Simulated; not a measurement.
Level of theory: DFT PBE, scalar-relativistic, plane waves, PAW. Settings: cutoff 420 eV, Γ-centred meshes spaced at most about 0.3 Å⁻¹, and about 0.25 Å⁻¹ or finer for metals (2π included), Gaussian smearing. No spin polarisation.

All energies are static (0 K, no zero-point motion).

Question: Which of these relaxed structures of ZrMo2C3 is the lowest in energy?
1.

```xyz
6
Lattice="-1.5858 1.5858 6.6662 1.5858 -1.5858 6.6662 1.5858 1.5858 -6.6662" Properties=species:S:1:pos:R:3 pbc="T T T"
Zr    0.0000    0.0000    0.0000
Mo    0.0000    0.0000    4.4543
Mo    0.0000    0.0000    8.8781
C     0.0000    0.0000    2.2869
C     0.0000    0.0000   11.0454
C     0.0000    0.0000    6.6662
```

2.

```xyz
6
Lattice="3.1492 0.0000 0.0000 -1.5746 2.7273 0.0000 0.0000 0.0000 7.7903" Properties=species:S:1:pos:R:3 pbc="T T T"
Zr    0.0000    0.0000    0.0000
Mo    0.0000    1.8182    2.6262
Mo    1.5746    0.9091    5.1641
C     1.5746    0.9091    1.4122
C     0.0000    1.8182    6.3781
C     0.0000    0.0000    3.8951
```

Answer: 2. The other, cell 1, lies 50 meV/atom higher. Forms: cell 2 P-3m1; cell 1 I4/mmm. Counting C atoms around Mo and Zr (those within 1.25 times the shortest such distance or 1.15 times the sum of covalent radii, 1.27 where that leaves under three): cell 2 has Zr 6, Mo 6; cell 1 has Zr 6, Mo 6. Both come from invented guesses. The lowest form computed isn't among them: it has space group R3m (No. 160), 11.2 Å³/atom and lies 90 meV/atom below the best shown.

Cells relaxed within their symmetry can be saddle points. Some structure types and database cells were kept out of the candidates from the start, so a known form may be missing.
